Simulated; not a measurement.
Level of theory: DFT, PBE, scalar-relativistic, no spin polarisation; plane waves to 420 eV with PAW datasets, Γ-centred 12×12×8 mesh, 0.05 eV Gaussian smearing; PAW files: the program's generated set soft_2.

The calculation on XP2, where X is one element, gave:

```
Space group                                           : P-3m1 (No. 164)
Conventional cell                                     : a = 3.181 Å, b = 3.181 Å, c = 5.432 Å, α = 90.00°, β = 90.00°, γ = 120.00°
Volume                                                : 15.87 Å³/atom
Band gap                                              : zero (metallic)
Density of states at the Fermi level                  : 0.43 states/(eV·atom)
Bader charges                                         : X 1.20; P -0.60 e
Formation energy from the elements (0 K, uncorrected) : -0.31 eV/atom
```

Sites: X on 1a, P on 2d.

Which element is X?
A. Ta
B. Re
C. W
D. Hf

A. X is Ta, so the compound is TaP2.

The start was a prototype's sites filled with these elements, not a measured cell.

Spin–orbit coupling, which matters for such heavy elements, is left out. The cell is a metal with an odd number of electrons, and spin polarisation wasn't tried.

Wall times with 3 atoms in the input, where recorded: PBE fixed-volume relaxation (7 runs), 13 to 19 s each; PBE single point, 24 s. They ran on 2 threads of Arm Neoverse V1. Each time covers all that its run computed. The hosts were shared, and the program was a development build.
